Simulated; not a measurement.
AcSb₃ in the AuCu3-type structure

Level of theory: DFT, PBE, scalar-relativistic, no spin polarisation; plane waves to 600 eV with PAW datasets, 8×8×8 k-mesh, Gaussian smearing of 0.05 eV; PAW files: the program's generated set soft_2.

```
CELL_PARAMETERS angstrom
4.93779 0.00000 0.00000
0.00000 4.93779 0.00000
0.00000 0.00000 4.93779
ATOMIC_POSITIONS crystal
Ac 0.00000 0.00000 0.00000
Sb 0.00000 0.50000 0.50000
Sb 0.50000 0.50000 0.00000
Sb 0.50000 0.00000 0.50000
```

This is a trial structure made by placing the elements on a prototype's sites, so it needn't be the stable form.

The geometry was relaxed with PBE and stays fixed; the gap of the first row includes a band path, the others are on their meshes. A negative pressure means that the level wants a smaller cell.

```tsv
level	k-mesh	gap (eV)	P (GPa)	f electrons (Löwdin)	rough cost (core-min)
PBE	8×8×8	metal	0.0	0.65	–
```

(1) And under PBEsol (8×8×8): gap, pressure?

(2) Give the gap and the pressure for r²SCAN (8×8×8).

(3) Give the gap and the pressure for LDA (8×8×8).

(4) And under PBE with spin–orbit coupling (8×8×8): gap, pressure?

Answers:

(1) Gap zero (metallic), pressure -2.8 GPa; cost about 40 core-seconds.

(2) Gap zero (metallic), pressure -0.1 GPa; cost roughly 50 core-seconds.

(3) Gap zero (metallic), pressure -4.0 GPa; cost of the order of 30 core-seconds.

(4) Gap zero (metallic), pressure 0.0 GPa; cost roughly 4 core-minutes.

**Why the levels differ.**

To first order a pressure P at this geometry moves the equilibrium volume by ΔV/V ≈ P/B0, with B0 = 53 GPa from PBE's equation of state: PBEsol −2.83/53.2 = −5.3 %, about 28.5 Å³/atom; LDA −4.02/53.2 = −7.6 %, about 27.8 Å³/atom (from 30.10). These are estimates, not relaxations, and those over 6 % overshoot where the cell shrinks, since it stiffens.

The pressures rise from LDA over PBEsol to PBE. The gradient terms favour an uneven density and so weaken the binding; PBEsol's are smaller than PBE's, and LDA has none.

Pressures are a third of the stress tensor's trace; costs are rough, on shared cores.
